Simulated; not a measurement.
# The 2H-MoS2 bilayer (2H stacking) under a gate

How does the 2H-MoS2 bilayer (2H stacking) take up charge from its gate?

Program: an electronic-structure code. Level of theory: plane-wave DFT, PBE-D3(BJ), built-in PAW, in the first sound run; inputs show where later runs differ. Results are calculated unless marked as measured.

This is a report of a sequence of runs, with most program output left out.

## Step 1: Set-up

The cell holds 6 atoms: 4 S and 2 Mo. Cell: a = 3.180 Å, b = 3.180 Å, c = 50.025 Å, α = 90.0°, β = 90.0°, γ = 120.0°. Regions: layer 1: 2H-MoS2, 3 atoms (2 S and 1 Mo); layer 2: 2H-MoS2, 3 atoms (2 S and 1 Mo). Vacuum lies along c.

## Step 2: Relaxing the slab

The starting cell is a guess, so the in-plane lattice and the atoms are relaxed first, with the slab cut off from its images along the normal.

The input, input.yaml:

```yaml
crystal:
  lattice:
    - [3.18, 0.0, 0.0]
    - [-1.59, 2.753960784, 0.0]
    - [0.0, 0.0, 50.0251954735]
  atoms:
    - { symbol: S, position: [0.3333333333, 0.6666666667, 0.4047960195] }
    - { symbol: Mo, position: [0.0, 0.0, 0.4374055646] }
    - { symbol: S, position: [0.3333333333, 0.6666666667, 0.4700151097] }
    - { symbol: S, position: [0.0, 0.0, 0.5299848903] }
    - { symbol: Mo, position: [0.3333333333, 0.6666666667, 0.5625944354] }
    - { symbol: S, position: [0.0, 0.0, 0.5952039805] }
  periodic: [true, true, false]
kpoints:
  mp_grid: { grid: [12, 12, 1] }
hamiltonian:
  xc: pbe
  dispersion: d3bj
scf:
  occupations: { method: fermi_dirac, width: 0.05 }
  convergence: { dr2_threshold: 1.0e-09 }
relax:
  f_tol: 0.004
  max_steps: 90
  cell: {}
output:
  write_potential: true
  write_density: true
  volumetric_format: npy
```

Run with:

```sh
> dft run input.yaml --threads 4 --pin off --max-ram 16384MiB --backend cpu --events-out ev --progress --plain --runs-dir out
```

Run time: 42 s. Hardware: 4 threads of Arm Neoverse V1, shared host; peak memory 0.94 GiB.

Step by step:

| step | energy less that of the first step (eV) | largest force component (eV/Å) | volume (Å³) |
| --- | --- | --- | --- |
| 1 | 0.0000 | 1.2534 | 438.10 |
| 2 | -0.1373 | 0.8118 | 436.78 |
| 3 | -0.1907 | 0.2168 | 429.07 |
| 4 | -0.2086 | 0.0300 | 430.21 |
| 5 | -0.2099 | 0.0058 | 430.29 |
| 6 | -0.2099 | 0.0006 | 430.36 |
| 7* | -0.2097 | 0.0006 | 430.36 |

Relaxation steps marked * repeat the geometry before them on a plane-wave basis chosen anew for their cell, so energy and pressure can jump there.

The run keeps the 12 symmetry operations that it works with, so distortions that break them were not tested.

| cell as run | before | after | change |
| --- | --- | --- | --- |
| a (Å) | 3.180 | 3.152 | -0.9 % |
| b (Å) | 3.180 | 3.152 | -0.9 % |

The atoms that moved most (Å, along periodic axes as changes of fractional coordinates times the final cell, across vacuum about the mean position):

```
atom     dx     dy      dz  length
  S1  0.000  0.000   0.165   0.165
  S6  0.000  0.000  -0.165   0.165
 Mo2  0.000  0.000   0.101   0.101
 Mo5  0.000  0.000  -0.101   0.101
  S4  0.000  0.000  -0.036   0.036
  S3  0.000  0.000   0.036   0.036
```

The relaxed structure:

```xyz
6
Lattice="3.1518 0.0000 0.0000 -1.5759 2.7295 0.0000 0.0000 0.0000 50.0252" Properties=species:S:1:pos:R:3
S     0.0000    1.8197   20.4152
Mo    0.0000    0.0000   21.9828
S     0.0000    1.8197   23.5488
S     0.0000    0.0000   26.4764
Mo    0.0000    1.8197   28.0424
S     0.0000    0.0000   29.6100
```

The lattice constant a goes from 3.180 to 3.152 Å.

## Step 3: Gated layer, added electrons 0, start network

The slab is cut off from its images along the normal. A charged sheet stands for each gate, the layer takes the opposite charge, and a barrier ahead of the sheet keeps electrons from leaking to it. The uncharged case sets the zero; a dense mesh is needed because few carriers fill a small part of the zone.

The cell differs from the one that the last finished run ended in (c 50.025 → 48.695 Å).

The input, input.yaml:

```yaml
crystal:
  lattice:
    - [3.1517749565, 0.0, 0.0]
    - [-1.5758874782, 2.7295171793, 0.0]
    - [0.0, 0.0, 48.69480714]
  atoms:
    - { symbol: S, position: [0.3333333333, 0.6666666667, 0.4055873955] }
    - { symbol: Mo, position: [0.0, 0.0, 0.4377791802] }
    - { symbol: S, position: [0.3333333333, 0.6666666667, 0.4699396191] }
    - { symbol: S, position: [0.0, 0.0, 0.5300603809] }
    - { symbol: Mo, position: [0.3333333333, 0.6666666667, 0.5622208198] }
    - { symbol: S, position: [0.0, 0.0, 0.5944126045] }
  periodic: [true, true, false]
  symmetry: { detect: true }
kpoints:
  mp_grid: { grid: [54, 54, 1] }
  band_path:
    path: [[0, 0, 0], [0.5, 0, 0], [0.33333333, 0.33333333, 0], [0, 0, 0]]
    npoints: 16
hamiltonian:
  xc: pbe
  dispersion: d3bj
scf:
  occupations: { method: fermi_dirac, width: 0.02585 }
  convergence: { dr2_threshold: 1.0e-10 }
output:
  forces: true
  eigenvalues: true
  dos: { projected: true, e_range: [-3, 3], de: 0.01 }
  write_potential: true
  write_density: true
  volumetric_format: npy
  elf: true
external_charges:
  - { charge: 0, barrier: 10, axis: 3, height: 32.445, sigma: 0.25 }
```

Wall time 3.2 min (4 threads); peak memory 2.6 GiB; 13 min of CPU time.

Numbers from this step:

```
gap on the k-mesh                                                                   : 1.206 eV
gap along the path                                                                  : 1.211 eV
smallest direct gap along the path                                                  : 1.743 eV
gap, the smaller of path and mesh                                                   : 1.206 eV
potential beyond the upper barrier and gate, less the barrier, from the Fermi level : 4.819 eV
```

Running mean over a fixed 2.6 Å (it still follows the layers) of the planar mean; beyond a gate it holds the 10 eV model barrier. Table of electron's electrostatic potential energy less the Fermi level by z:

z (Å), electron's electrostatic potential energy less the Fermi level (eV) and a bar from the least value:
```
        4        4.8 ###################
        5        4.8 ###################
        6        4.8 ###################
        7        4.8 ###################
        8        4.8 ###################
        9        4.8 ###################
       10        4.8 ###################
       11        4.8 ###################
       12        4.8 ###################
       13        4.8 ###################
       14        4.8 ###################
       15        4.8 ###################
       16        4.8 ###################
       17        4.8 ###################
       18        3.4 #################
       19       -1.7 ############
       20       -8.3 ####
       21      -12.1 
       22      -12.1 
       23       -5.3 ########
       24       -1.0 ############
       25       -1.9 ###########
       26       -7.8 #####
       27      -12.2 
       28      -12.2 
       29       -5.7 #######
       30       -0.1 #############
       31        4.4 ##################
       32        8.1 ######################
       33       12.0 ###########################
       34       14.7 ##############################
       35       14.8 ##############################
       36       14.8 ##############################
       37       14.8 ##############################
       38       14.8 ##############################
       39       14.8 ##############################
       40       14.8 ##############################
       41       14.8 ##############################
       42       14.8 ##############################
       43       14.8 ##############################
       44       14.8 ##############################
```

The density of states has structure finer than the step of the table below, so its rows give means over 0.1 eV, whole bins alone (the curve runs from -3 to 1.62 eV). Peaks (eV: height): -2.89: 8.69, -1.89: 12.2, -1.35: 5.99, 1.26: 13.6, 1.30: 13.1, 1.33: 11.9, 1.50: 12.0.

Density of states against energy, zero at the Fermi level of the run, which the smearing sets inside the gap; means over each step:

```csv
energy (eV),density of states (states/eV a cell)
-2.9,8.36
-2.8,6.63
-2.7,5.20
-2.6,5.07
-2.5,4.33
-2.4,4.57
-2.3,4.69
-2.2,3.84
-2.1,2.96
-2.0,4.16
-1.9,9.12
-1.8,6.03
-1.7,5.21
-1.6,4.65
-1.5,4.22
-1.4,4.07
-1.3,2.32
-1.2,1.49
-1.1,0.840
-1.0,0.355
-0.9,0.307
-0.8,0.309
-0.7,0.320
-0.6,0.224
-0.5,0
-0.4,0
-0.3,0
-0.2,0
-0.1,0
0.0,0
0.1,0
0.2,0
0.3,0
0.4,0
0.5,0
0.6,0.335
0.7,2.00
0.8,2.84
0.9,3.98
1.0,4.46
1.1,5.43
1.2,8.93
1.3,11.4
1.4,6.19
1.5,9.61
```

Projected DOS per atom over height of the atomic layer and energy from the Fermi level. Layers: S Mo S S Mo S from below.

Ten even steps from '_' (0.00 states/eV) to '@' (3.03 states/eV), each cell a mean:
```
--@@::::@@--
::@@::::@@::
..**....**..
__==....==__
__..____..__
____________
____________
____________
____________
____________
____________
____________
____________
__..____..__
..==____==..
..++....++..
::##::::##::
::::....::::
--__----__--
::..::::..::
--::----::--
==--====--==
```
Columns: height of the atomic layer (Å) from 19.8 to 28.9 (not evenly spaced); rows upwards: energy from the Fermi level (eV) from -2.98 to 1.62.

The electronic bands at the labelled points (eV, zero at the Fermi level of the run, which the smearing sets inside the gap):

```csv
point,band 23,band 24,band 25,band 26,band 27,band 28,band 29,band 30
Γ,-2.52,-2.36,-1.34,-0.58,1.74,1.74,1.76,1.76
halfway,-2.62,-2.25,-1.88,-1.80,0.94,1.26,1.34,1.39
M,-2.06,-1.93,-1.78,-1.71,1.26,1.29,1.70,1.86
halfway,-3.15,-2.88,-1.44,-1.34,1.12,1.19,1.96,2.08
K,-3.23,-3.23,-1.14,-1.04,0.70,0.70,1.63,2.22
halfway,-2.18,-2.09,-1.89,-1.88,0.63,1.05,1.39,1.54
Γ,-2.52,-2.36,-1.34,-0.58,1.74,1.74,1.76,1.76
```

Electrostatic potential energy in the ca plane at fractional y = 0.667, with atoms of S and Mo within 0.2 Å of it. With pseudopotentials it is smooth inside the atoms' cores, unlike the true potential.

Ten even steps from '0' (-51 eV) to '9' (0 eV), each cell a mean:
```
99999999999999999999998655789999999877888888
99999999999999999999998655789999999877888888
99999999999999999998888777788889999988887667
99999999999999999974236888863258999999851014
99999999999999999951214888731226999999720001
99999999999999999851313888722226999999720001
99999999999999999973226888852247999999851003
99999999999999999998778777887789999988876567
```
Columns run along c (16.0 Å, from fractional 0.26 to 0.59 of the cell; values clipped at the 3rd and 97th percentile), rows up along a (3.2 Å). Atoms in or near the plane, at fractional coordinates: S at (0.41, 0.33), S at (0.47, 0.33), Mo at (0.56, 0.33).

ELF in the ca plane at fractional y = 0.667, with atoms of S and Mo within 0.2 Å of it. It is the smooth field of the valence electrons, not physical close to the nuclei.

Ten even steps from '0' (0.00) to '9' (0.94), each cell a mean:
```
00000000000000000012331233123321015788753224
00000000000000000012221233112210015788753235
00000000000000012467775222257775102577632222
00000000000000147899888422588899600234335763
00000000000001368997237522673289820012257576
00000000000001368997137522672179820012257566
00000000000000247998788522587799610134336774
00000000000000013578875222368876202566532322
```
Columns run along c (16.0 Å, from fractional 0.26 to 0.59 of the cell), rows up along a (3.2 Å). Atoms in or near the plane, at fractional coordinates: S at (0.41, 0.33), S at (0.47, 0.33), Mo at (0.56, 0.33).

Valence density in the ca plane at fractional y = 0.667, with atoms of S and Mo within 0.2 Å of it. It is the smooth field of the valence electrons, not physical close to the nuclei.

Ten steps, logarithmic in the rise over the least value, from '0' (0.0 e/Å³) to '9' (6.4 e/Å³), each cell a mean:
```
00000000000000000012333455433321112344443334
00000000000000000012233455433221112344443333
00000000000000000124444444444432111334444544
00000000000000001245665433456654211223457886
00000000000000001356456433465565311122479998
00000000000000001356456433465465311122479998
00000000000000001345665433456654211123458986
00000000000000000134444444445443111234445554
```
Columns run along c (16.0 Å, from fractional 0.26 to 0.59 of the cell), rows up along a (3.2 Å). Atoms in or near the plane, at fractional coordinates: S at (0.41, 0.33), S at (0.47, 0.33), Mo at (0.56, 0.33).

The gap, the smaller of path and mesh, is 1.206 eV.

## Step 4: Gated layer, added electrons 1×10¹³ per cm², start atoms

input.yaml, the sections that differ from step 3:

```yaml
total_charge: -0.008603
kpoints:
  mp_grid: { grid: [54, 54, 1] }
output:
  forces: true
  eigenvalues: true
  write_potential: true
  write_density: true
  volumetric_format: npy
external_charges:
  - { charge: 0, barrier: 10, axis: 3, height: 32.445, sigma: 0.25 }
  - { charge: 0.008603, axis: 3, height: 33.945, sigma: 0.5 }
# crystal, hamiltonian, scf: as in step 3
```

Elapsed: 3.7 min, on 4 threads; peak memory 2.6 GiB; 15 min of CPU time.

This step gave:

```
energy at zero smearing                                                             : -13527.8314 eV
potential beyond the upper barrier and gate, less the barrier, from the Fermi level : 3.483 eV
```

Against the uncharged case this takes +1.34 V.

## Step 5: Gated layer, added electrons 3×10¹³ per cm², start atoms

input.yaml, as its differences from that of step 4:

```diff
@@ -14,3 +14,3 @@
   symmetry: { detect: true }
-total_charge: -0.008603
+total_charge: -0.025808
 kpoints:
@@ -31,2 +31,2 @@
   - { charge: 0, barrier: 10, axis: 3, height: 32.445, sigma: 0.25 }
-  - { charge: 0.008603, axis: 3, height: 33.945, sigma: 0.5 }
+  - { charge: 0.025808, axis: 3, height: 33.945, sigma: 0.5 }
```

The job ended after 3.3 min (4 threads; peak memory 2.6 GiB; 13 min of CPU time).

Against the uncharged case this takes +2.83 V.

## Step 6: Gated layer, added electrons 6×10¹³ per cm², start atoms

input.yaml, as its differences from that of step 5:

```diff
@@ -14,3 +14,3 @@
   symmetry: { detect: true }
-total_charge: -0.025808
+total_charge: -0.051617
 kpoints:
@@ -31,2 +31,2 @@
   - { charge: 0, barrier: 10, axis: 3, height: 32.445, sigma: 0.25 }
-  - { charge: 0.025808, axis: 3, height: 33.945, sigma: 0.5 }
+  - { charge: 0.051617, axis: 3, height: 33.945, sigma: 0.5 }
```

Wall time 3.4 min (4 threads); peak memory 2.6 GiB.

Against the uncharged case this takes +4.99 V.

## Step 7: Gated layer, added electrons 10×10¹³ per cm², start atoms

input.yaml, as its differences from that of step 6:

```diff
@@ -14,3 +14,3 @@
   symmetry: { detect: true }
-total_charge: -0.051617
+total_charge: -0.086028
 kpoints:
@@ -31,2 +31,2 @@
   - { charge: 0, barrier: 10, axis: 3, height: 32.445, sigma: 0.25 }
-  - { charge: 0.051617, axis: 3, height: 33.945, sigma: 0.5 }
+  - { charge: 0.086028, axis: 3, height: 33.945, sigma: 0.5 }
```

Wall time 3 min (4 threads); peak memory 2.6 GiB; 12 min of CPU time.

Running mean over a fixed 2.6 Å (it still follows the layers) of the planar mean; beyond a gate it holds the 10 eV model barrier. The electron's electrostatic potential energy less the Fermi level by z:

```
z (Å)  electron's electrostatic potential energy less the Fermi level (eV)
    4                                                                 4.43
    6                                                                 4.43
    8                                                                 4.43
   10                                                                 4.43
   12                                                                 4.43
   14                                                                 4.43
   16                                                                 4.43
   18                                                                 2.98
   20                                                                -8.69
   22                                                                -12.5
   24                                                                -1.53
   26                                                                -8.44
   28                                                                -12.9
   30                                                                -1.58
   32                                                                 3.81
   34                                                                 7.62
   36                                                                 7.07
   38                                                                 7.07
   40                                                                 7.07
   42                                                                 7.07
   44                                                                 7.07
```

Against the uncharged case this takes +7.75 V.

## Step 8: Gated layer, added electrons -1×10¹³ per cm², start atoms

input.yaml, as its differences from that of step 7:

```diff
@@ -14,3 +14,3 @@
   symmetry: { detect: true }
-total_charge: -0.086028
+total_charge: 0.008603
 kpoints:
@@ -31,2 +31,2 @@
   - { charge: 0, barrier: 10, axis: 3, height: 32.445, sigma: 0.25 }
-  - { charge: 0.086028, axis: 3, height: 33.945, sigma: 0.5 }
+  - { charge: -0.008603, axis: 3, height: 33.945, sigma: 0.5 }
```

The job ended after 3.3 min (4 threads; peak memory 2.6 GiB; 13 min of CPU time).

Against the uncharged case this takes -1.36 V.

## Step 9: Gated layer, added electrons -3×10¹³ per cm², start atoms

input.yaml, as its differences from that of step 8:

```diff
@@ -14,3 +14,3 @@
   symmetry: { detect: true }
-total_charge: 0.008603
+total_charge: 0.025808
 kpoints:
@@ -31,2 +31,2 @@
   - { charge: 0, barrier: 10, axis: 3, height: 32.445, sigma: 0.25 }
-  - { charge: -0.008603, axis: 3, height: 33.945, sigma: 0.5 }
+  - { charge: -0.025808, axis: 3, height: 33.945, sigma: 0.5 }
```

The job ended after 3.4 min (4 threads; peak memory 2.6 GiB).

Against the uncharged case this takes -2.94 V.

## Step 10: Gated layer, added electrons -6×10¹³ per cm²

input.yaml, the sections that differ from step 9:

```yaml
total_charge: 0.051617
kpoints:
  mp_grid: { grid: [54, 54, 1] }
  band_path:
    path: [[0, 0, 0], [0.5, 0, 0], [0.33333333, 0.33333333, 0], [0, 0, 0]]
    npoints: 16
output:
  forces: true
  eigenvalues: true
  dos: { projected: true, e_range: [-3, 3], de: 0.01 }
  write_potential: true
  write_density: true
  volumetric_format: npy
  elf: true
external_charges:
  - { charge: 0, barrier: 10, axis: 3, height: 32.445, sigma: 0.25 }
  - { charge: -0.051617, axis: 3, height: 33.945, sigma: 0.5 }
# crystal, hamiltonian, scf: as in step 9
```

The job ended after 3.6 min (4 threads; peak memory 2.6 GiB; 14 min of CPU time).

Against the uncharged case this takes -5.27 V.

## Step 11: Gated layer, added electrons -10×10¹³ per cm²

input.yaml, as its differences from that of step 10:

```diff
@@ -14,3 +14,3 @@
   symmetry: { detect: true }
-total_charge: 0.051617
+total_charge: 0.086028
 kpoints:
@@ -36,2 +36,2 @@
   - { charge: 0, barrier: 10, axis: 3, height: 32.445, sigma: 0.25 }
-  - { charge: -0.051617, axis: 3, height: 33.945, sigma: 0.5 }
+  - { charge: -0.086028, axis: 3, height: 33.945, sigma: 0.5 }
```

Wall time 3.7 min (4 threads); peak memory 2.6 GiB; 15 min of CPU time.

Against the uncharged case this takes -8.37 V.

(Continued in part 2 of 2.)

[Logs are printed without paths, hosts, clocks, repeated set-up lines and the standing remarks that a program may print on its own settings, such as how far it seeks lower states.]

[Hosts, paths, dates, database ids (printed as entryN), source tags and the programs' standing remarks are cut or masked in the printed files.]

[Maps of the electrostatic potential energy from the program leave out the sawtooth potential of an applied field or a dipole correction, so their vacuum need not be flat; planar profiles and work functions include it.]

[The density of states shown here was stored with 400 of the rows of the run's finer table, so its peaks can read low, often by over a quarter, or be missed, and its means over a window can be off by a tenth or more.]
